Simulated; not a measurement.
AlP built on the wurtzite prototype, relaxed with r2SCAN: it is hexagonal, P6_3mc (No. 186); a = 3.867 Å, c = 6.352 Å in the conventional setting, 20.56 Å³ an atom. Al has 4 P at 2.37–2.38 Å; P has 4 Al at 2.37–2.38 Å. It was then strained (isotropic on every length), atoms relaxed again within the symmetry left. Unstrained, HSE06 gives 2.668 eV (Γ → M, 6×6×4 mesh), and the band edges keep their places in every row. Stress is positive in compression. All values are calculated for a non-magnetic cell, which may be hypothetical.

Axes as in this cell:
```xyz
4
Lattice="3.8666 0.0000 0.0000 -1.9333 3.3485 0.0000 0.0000 0.0000 6.3521" Properties=species:S:1:pos:R:3 pbc="T T T"
Al    0.0000    2.2324    0.0010
Al    1.9333    1.1162    3.1771
P     0.0000    2.2324    2.3810
P     1.9333    1.1162    5.5571
```

```csv
strain (%),ln(V/V₀),"ΔE_g, HSE06 (eV)","Δpressure, r2SCAN (GPa)"
-4.0,-0.1225,-0.136,+14.16
-3.0,-0.0914,-0.096,+9.93
-1.5,-0.0453,-0.043,+4.49
+2.5,+0.0741,+0.050,-5.75
+3.0,+0.0887,+0.057,-6.68
+4.0,+0.1177,+0.068,-8.34
```

**Fit ΔE_g = a x + b x² to these rows by least squares, with x = ln(V/V₀).** The normal equations take Σx² = 5.262e-02, Σx³ = 4.049e-05, Σx⁴ = 5.832e-04, ΣxΔE = 4.415e-02 and Σx²ΔE = -1.266e-03, and give a = +0.84 eV, b = -2.2 eV; the largest residual is 0.001 eV. a is the volume deformation potential of this gap.

**Fit the change of pressure in the same way.** Δpressure = -92.2 x + (186) x² GPa. So B₀ = 92.2 GPa and B′ ≈ 2 × 186/92.2 = 4.0; two terms over so wide a range bias B₀ by a few per cent and B′ by more; the gap's pressure coefficient at zero is −a/B₀ = -9 meV/GPa, with HSE06's a and r2SCAN's B₀. With the axis ratios held, these aren't quite the hydrostatic values.

**Predict the withheld row at +1.0 % (x = +0.0299).** ΔE_g ≈ +0.84 × (+0.0299) + (-2.2) × (+0.0299)² = +0.023 eV, and Δpressure ≈ -2.59 GPa. The runs give +0.023 eV and -2.54 GPa, off by 0.000 eV and +0.05 GPa.

The meshes of the hybrids are coarse, so their gaps aren't converged to the digits shown.

Wall-clock times with 4 atoms in the input: r2SCAN single point (8 runs), 5.7 to 40 s each on 2 to 4 threads; HSE06 single point (8 runs), 22 s to 8.5 min each on 2 to 4 threads, plus one NVIDIA H100 GPU for 5 of the runs. They ran on 2 to 4 threads of AMD EPYC 7R13 (Zen 3) or Arm Neoverse N1 (where recorded), plus one NVIDIA H100 GPU for 5 of the runs. The times give a sense of scale, and aren't a controlled comparison. Some hosts were shared, and the program was a development build.
